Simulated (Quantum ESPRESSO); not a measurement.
Cu3As, 4 atoms in the cell. Symmetry: Cmmm, No. 65, orthorhombic system. Conventional cell: a = 3.258 Å, b = 4.453 Å, c = 8.954 Å, α = 90.00°, β = 90.00°, γ = 90.00°. Cu (site symmetry mm2) is surrounded by 8 Cu at 2.76 to 3.16 Å and 4 As at 2.76 to 3.15 Å. Cu (site symmetry mmm) is surrounded by 12 Cu at 2.76 to 3.16 Å. Around As (site symmetry mmm) lie 4 As at 2.76 Å and 8 Cu at 2.76 to 3.15 Å. The cell was built by a generator and needn't be a form met in nature.

- Program: Quantum ESPRESSO 7.5
- Task: single point
- Functional: PBE
- Potentials or basis: SSSP 1.3 efficiency PBE
- Cutoff: 748 eV
- Density cutoff: 5987 eV
- k mesh: 10 × 10 × 3
- Occupations: fermi-dirac, width 0.05 eV
- Spin: no spin polarisation
- Mixing beta: 0.5
- Most SCF iterations: 120
- SCF threshold: 8e-10 Ry

Potentials or basis: SSSP 1.3 efficiency PBE.

The run is started by

```sh
$ OMP_NUM_THREADS=1 pw.x -in pw.in > pw.out
```

Hardware: 1 thread of Intel(R) Xeon(R) 6975P-C (Granite Rapids), on a shared host.

**Question.** Estimate the wall time of this run.

**Answer.** Wall time 55 s on 1 thread of Intel(R) Xeon(R) 6975P-C (Granite Rapids) (shared host), peak memory 0.36 GiB. Counts: scf iterations 11, k pools 1, bands 27, k points 62, g dense 68417.
